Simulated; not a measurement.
All numbers below come from an electronic-structure code, DFT PBE, scalar-relativistic, plane waves, PAW. All cells share a 420 eV cutoff and Γ-centred k meshes spaced at most about 0.3 Å⁻¹ (about 0.25 or finer for metals, 2π included). Spin is collinear.

All energies are static (0 K, no zero-point motion).

**Question.** Which of these relaxed structures of Gd3S is the lowest in energy?
A. (opposed moments near 7.4 μB) Space group Fm-3m (No. 225), cubic, a = 7.474 Å. Gd on a site of symmetry m-3m has 8 Gd at 3.24 Å and 6 S at 3.74 Å; around Gd on a site of symmetry -43m lie 4 S at 3.24 Å, 4 Gd at 3.24 Å and 6 Gd at 3.74 Å; S has 8 Gd at 3.24 Å and 6 Gd at 3.74 Å.
B. (parallel moments up to 7.2 μB) Space group Pm-3m (No. 221), cubic, a = 4.647 Å. Gd is surrounded by 4 S at 3.29 Å and 8 Gd at 3.29 Å; S is surrounded by 12 Gd at 3.29 Å.

**Answer.** B. The other, A, lies 214 meV/atom higher. Forms: B Pm-3m; A BiF3 (D0_3) type, Fm-3m. Counting Gd atoms around S (those within 1.25 times the shortest such distance or 1.15 times the sum of covalent radii; a plus sign parts nearer from farther groups): B has S 12; A has S 8+6. Both come from invented guesses. The lowest form computed isn't among them: it has the anti-ReO3 type, space group Pm-3m (No. 221), 38.6 Å³/atom and lies 6 meV/atom below the best shown.

The 4f shell of Gd is treated without a Hubbard U, which places its levels poorly. The magnetic state reached may not be the lowest. Cells relaxed within their symmetry can be saddle points. Some types were kept out of the candidates beforehand, so the set may lack a known form.
